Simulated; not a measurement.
CdI2 (1T monolayer) from LDA to hybrids

All numbers come from a PAW code. All values are calculated for a non-magnetic cell, which may be hypothetical.

Structure: CdI2 (1T monolayer), at its r2SCAN minimum. The sheet's in-plane cell has a = 4.290 Å, b = 4.290 Å (γ = 120.0°), and its outermost atoms lie 3.43 Å apart along the normal. Cd has 6 I at 3.01 Å; I has 3 Cd at 3.01 Å.

```
Cd I
1.0
     4.28995    0.00000    0.00000
    -2.14498    3.71521    0.00000
     0.00000    0.00000   30.57326
Cd I
1 2
Cartesian
  0.0000 0.0000 9.0000
  0.0000 2.4768 10.7141
  2.1450 1.2384 7.2859
```
Two periodic directions, a and b.

Band edges at fixed r2SCAN geometry:
```json
{"level": "LDA", "k mesh": "12×12×1", "gap (eV)": "2.33", "kind": "indirect", "edges": "Γ–M (0.19) → M", "least direct gap (eV)": "2.52"}
{"level": "PBE", "k mesh": "12×12×1", "gap (eV)": "2.50", "kind": "indirect", "edges": "Γ–M (0.20) → M", "least direct gap (eV)": "2.69"}
{"level": "PBE+SOC", "k mesh": "12×12×1", "gap (eV)": "2.19", "kind": "indirect", "edges": "Γ → M", "least direct gap (eV)": "2.48"}
{"level": "r2SCAN", "k mesh": "12×12×1", "gap (eV)": "2.95", "kind": "indirect", "edges": "Γ–M (0.19) → M", "least direct gap (eV)": "3.14"}
{"level": "r2SCANh", "k mesh": "6×6×1", "gap (eV)": "3.54", "kind": "indirect", "edges": "Γ–M (0.19) → M", "least direct gap (eV)": "3.74"}
{"level": "HSE06", "k mesh": "6×6×1", "gap (eV)": "3.47", "kind": "indirect", "edges": "Γ–M (0.19) → M", "least direct gap (eV)": "3.67"}
{"level": "HSE06+SOC", "k mesh": "6×6×1", "gap (eV)": "3.12", "kind": "indirect", "edges": "Γ → M", "least direct gap (eV)": "3.44"}
{"level": "PBE0", "k mesh": "6×6×1", "gap (eV)": "4.16", "kind": "indirect", "edges": "Γ–M (0.19) → M", "least direct gap (eV)": "4.37"}
```
PBE: smearing of 0.02 eV; the others have fixed occupations.
Wave cutoffs: 420 eV, 500 eV (r2SCAN, r2SCANh).
Points off the special ones are mesh points or PBE's searched band edges, reused at the other levels. Set aside, since their points miss a band edge that the other levels read or their mesh is too coarse: Hartree-Fock.

HSE06 gives an indirect gap of 3.47 eV, from Γ–M (0.19 of the way from Γ) to M; the least direct gap is 3.67 eV at M. Spin-orbit coupling changes the PBE gap by -0.31 eV, to 2.19 eV. Spin-orbit coupling changes the HSE06 gap by -0.34 eV, to 3.12 eV.

r2SCAN covers 46 % of the step from PBE to HSE06. For gaps to 0.1 eV, spin-orbit coupling (up to 0.34 eV here) has to be included. Among these functionals the gap stays indirect.

Only the levels marked +SOC include spin-orbit coupling.

The meshes of the hybrids are coarse, so their gaps aren't converged to the digits shown.

Run times: 10 timed runs behind this (inputs of 3 atoms) took 8.4 s to 3.1 min of wall time each (median 22 s), on 2 threads of AMD EPYC 7R13 (Zen 3), plus one NVIDIA H100 GPU for 7 of the runs. For example: LDA single point, 8.4 s on 2 threads; PBE band structure, 12 s on 2 threads; r2SCAN relaxation, 21 s on one NVIDIA H100 GPU, with 2 threads; PBE relaxation, 23 s on one NVIDIA H100 GPU, with 2 threads; r2SCANh single point, 98 s on one NVIDIA H100 GPU, with 2 threads; PBE0 single point, 1.7 min on one NVIDIA H100 GPU, with 2 threads. This isn't a like-for-like benchmark. The hosts were shared with other jobs. The program was a development build.
